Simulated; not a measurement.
## Notes on Rb$_{2}$PdBr$_{6}$

```
CELL_PARAMETERS angstrom
0.06373 4.94511 4.99667
5.02941 0.02099 5.03942
5.02561 4.98406 0.02479
ATOMIC_POSITIONS crystal
Pd 0.97581 0.02637 0.01226
Rb 0.26384 0.28735 0.23722
Rb 0.72860 0.77876 0.72205
Br 0.77441 0.22664 0.27489
Br 0.28250 0.71807 0.24180
Br 0.24161 0.72337 0.76757
Br 0.76763 0.22448 0.76069
Br 0.22266 0.26989 0.77463
Br 0.76469 0.73964 0.24960
```

Single point with PBE, no spin polarisation. Cutoff 420 eV, PAW datasets, 3×3×3 (shifted by 0.5, 0, 0 steps) k mesh, fermi-dirac filling (width 0.1 eV).

(1) Which orbitals make up the band edges?

(2) Metal or insulator? Give the gap.

(3) What does the stress say?

(4) Is it stable against the elements?

(5) Where is the largest force?

Origin: a strained cell with displaced atoms, so it need not be a known compound. Caveats: an odd or shifted mesh can miss the band edges, so this level's true gap may be smaller; atoms or cell far from equilibrium.

## Answers

(1) Within 0.7 eV of the edges, the states project mainly on Br p (91 %) below the gap and on Br p (66 %) and Pd d (29 %) above it.

(2) The gap on the k mesh is 0.36 eV; the mesh may miss the band edges, so the true gap of this level can be smaller.

(3) The pressure is 5.8 GPa (compression positive), so with the atoms held at these fractions the cell would first expand; the forces are large, so a full relaxation may end otherwise. The principal stresses 5.0, 5.3, 7.0 GPa differ, so its shape would change too.

(4) -0.81 eV an atom against the elements' usual phases (free molecules for gases, crystals otherwise, with no correction for O₂ or N₂), so it is bound against them; other compounds may still compete. Relaxing would lower it.

(5) The largest is on Pd1: 4.41 eV/Å, components (-3.06, 3.13, -0.48). It makes 128° with the line to a nearest neighbour, Br7 at 2.30 Å.

Timing: the run behind this (9 atoms in its input) took 20 s on 2 threads (processor not recorded). The program was a development build.
